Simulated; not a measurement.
## ZrO2: Coordination and ¹⁷O quadrupole coupling

Cell: a refined structure from the COD, its atoms then relaxed with PBE in this cell.

Space group P2_1/c (No. 14); a = 5.1420, b = 5.2087, c = 5.3099 Å, β = 99.17°.

| site | Wyckoff | site symmetry | x | y | z |
| --- | --- | --- | --- | --- | --- |
| Zr | 4e | 1 | 0.2768 | 0.0423 | 0.2098 |
| O5 | 4e | 1 | 0.0719 | 0.3389 | 0.3392 |
| O9 | 4e | 1 | 0.4479 | 0.7581 | 0.4795 |

One atom of each set is listed.

All values are calculated (DFT, r2SCAN, plane waves and PAW, scalar-relativistic, 500 eV cutoff, Γ-centred 6×6×6 k-points, Fermi–Dirac smearing 0.02 eV), not measured.

Q(¹⁷O) = -25.58 mb.

Question: Order the O environments from the weakest to the strongest quadrupole coupling.
A. O5: 3 Zr at 2.05–2.17 Å
B. O9: 4 Zr at 2.15–2.25 Å

Answer: A (0.637 MHz, η = 0.90), B (0.710 MHz, η = 0.84).

Like point charges on the first shell alone (each adding as 1/d³) would put O5 above O9: the covalent part of each bond and the atoms beyond the first shell count as well.

Without spin–orbit coupling (the program notes it for Zr) the gradients can shift by some per cent, and by up to a factor of two, as the program warns.

Timing: the run behind this (12 atoms in its input) took 26 s of wall time on 4 threads of Arm Neoverse V2, with a peak memory of 1.2 GiB. Launch command: `dft run input.yaml --threads 4 --pin off --max-ram 8192MiB --backend cpu --events-out ev --progress --plain --runs-dir out`. The host was shared, so the time is rough. The program was a development build.
